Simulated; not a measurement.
# CdS: a single-point run

Aim: a sound single-point run of CdS. The structure is shown as the input types it. The cell is built on a prototype (rocksalt) and needn't be the phase found in nature.

Computed with an electronic-structure code (density functional or hybrid calculation with the settings of its input, plane waves (as first typed), unless a step's input says otherwise).

4 further runs of the same task are left out: 4 that didn't finish.

## 1. The starting structure

It takes space group Fm-3m (No. 225, cubic). The conventional cell has a = 5.454 Å, b = 5.454 Å, c = 5.454 Å, α = 90.00°, β = 90.00°, γ = 90.00°. Cd (site symmetry m-3m) is surrounded by 6 S at 2.73 Å. S (site symmetry m-3m) is surrounded by 6 Cd at 2.73 Å.

As a file:

```cif
data_structure
_symmetry_space_group_name_H-M 'P 1'
_symmetry_Int_Tables_number 1
_cell_length_a 3.8562
_cell_length_b 3.8562
_cell_length_c 3.8562
_cell_angle_alpha 60.000
_cell_angle_beta 60.000
_cell_angle_gamma 60.000
_cell_volume 40.55
loop_
_atom_site_label
_atom_site_type_symbol
_atom_site_fract_x
_atom_site_fract_y
_atom_site_fract_z
_atom_site_occupancy
Cd1 Cd 0.00000 0.00000 0.00000 1
S1 S 0.50000 0.50000 0.50000 1
```

## 2. The calculation

input.yaml reads:

```yaml
crystal:
  lattice:
    - [0.0, 2.7267765442, 2.7267765442]
    - [2.7267765442, 0.0, 2.7267765442]
    - [2.7267765442, 2.7267765442, 0.0]
  atoms:
    - { symbol: Cd, position: [0.0, 0.0, 0.0] }
    - { symbol: S, position: [0.5, 0.5, 0.5] }
kpoints:
  mp_grid: { grid: [6, 6, 6] }
hamiltonian:
  xc: pbesol
scf:
  occupations: { method: fixed }
  n_extra_bands: 4
  convergence: { dr2_threshold: 1.0 }
  max_iter: 76
output:
  forces: true
  stress: true
  eigenvalues: true
```

Launch:

```sh
$ dft run input.yaml --threads 4 --pin off --max-ram 3686MiB --backend cpu --events-out ev --progress --plain --runs-dir out
```

Q: Will this input give a usable result? If not, why, and what should change?

This run ends as converged, with warnings (force scf threshold loose, stress scf threshold loose). Its log warns: «scf.convergence.dr2_threshold = 1e0 eV is looser than this run's default, which is 1e-7 eV or tighter. The error in the forces grows as the threshold's square root ...»

The threshold asked is loose, but the program put off the close and ended at dr2 = 1.6e-9, so little accuracy was lost here.

To check: delete scf.convergence.dr2_threshold (the default then holds).

Cost: of two timed runs behind this (inputs of 2 atoms), the shorter took 0.78 s of wall time and the longer 0.95 s, on 4 threads (processor not recorded). Among them: PBEsol single point, 0.95 s. The program was a development build.
